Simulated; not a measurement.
**GdAl, relaxed from a CsCl-type start to space group P4/mmm (read at 0.02 Å)**

Level of theory: DFT, PBE+U (U_eff = 6 eV on Gd 4f), scalar-relativistic, collinear spin; plane waves to 420 eV with PAW datasets, 8×8×4 k-mesh, Gaussian smearing of 0.05 eV. The datasets are the program's generated set soft_2.

```xyz
4
Lattice="3.6286 0.0000 0.0000 0.0000 3.6286 0.0000 0.0000 0.0000 7.3420" Properties=species:S:1:pos:R:3 pbc="T T T"
Gd    0.0000    0.0000    0.0000
Al    1.8143    1.8143    1.8355
Gd    0.0000    0.0000    3.6710
Al    1.8143    1.8143    5.5065
```

The start was a prototype's sites filled with these elements, not a measured cell.

Magnetic state: antiferromagnetic, site spin moments Gd 7.22, -7.22 μB.

The cell above was scaled in volume, and shape and atoms were relaxed at each volume within its symmetry. Energies are counted from the cell above.

```
V (Å³/atom)  ΔE (meV/atom)  P (GPa)  largest moment (μB)
      22.84           15.0      3.8                 7.21
      23.20            7.7      2.7                 7.21
      23.68            1.8      1.3                 7.22
      24.17            0.0      0.0                 7.22
      24.65            1.8     -1.1                 7.23
      25.13            6.9     -2.1                 7.24
      25.86           19.7     -3.5                 7.25
      26.58           37.8     -4.6                 7.26
```

Problem. What do the points give for the equilibrium volume, the bulk modulus and its pressure derivative (third-order Birch–Murnaghan)?

Solution. V0 = 24.16 Å³/atom, B0 = 60 GPa, B0′ isn't fixed: the energies give 4.8, and a fit of the pressures differs by over 0.35.

B0·V0 = 59.8 GPa × 24.16 Å³ = 9.02 eV/atom sets the scale: near the minimum ΔE ≈ ½ B0 V0 x², with x = V/V0 − 1, and a pressure of 0.6 GPa squeezes the volume by about 1 %. At the ends of the curve: x = −5.5 % predicts 13.4 meV/atom and the run gives 15.0; x = +10.0 % predicts 45.5 meV/atom and the run gives 37.8. Compression costs more and expansion less than the parabola says, since the crystal stiffens as it shrinks; B0′ measures that.

These numbers lack spin–orbit coupling. The run wasn't fully tested for a lower electronic state. Site moments are of spin, integrated over atomic spheres.

Cost: 8 of the runs behind this (inputs of 4 atoms) needed 32 to 78 s of wall time each (median 39 s), on 2 threads of Arm Neoverse V2. Launch command: `dft run input.yaml --threads 2 --pin off --max-ram 2662MiB --backend cpu --events-out ev --progress --plain --runs-dir out`. The hosts were shared, so the times are rough. The program was a development build.
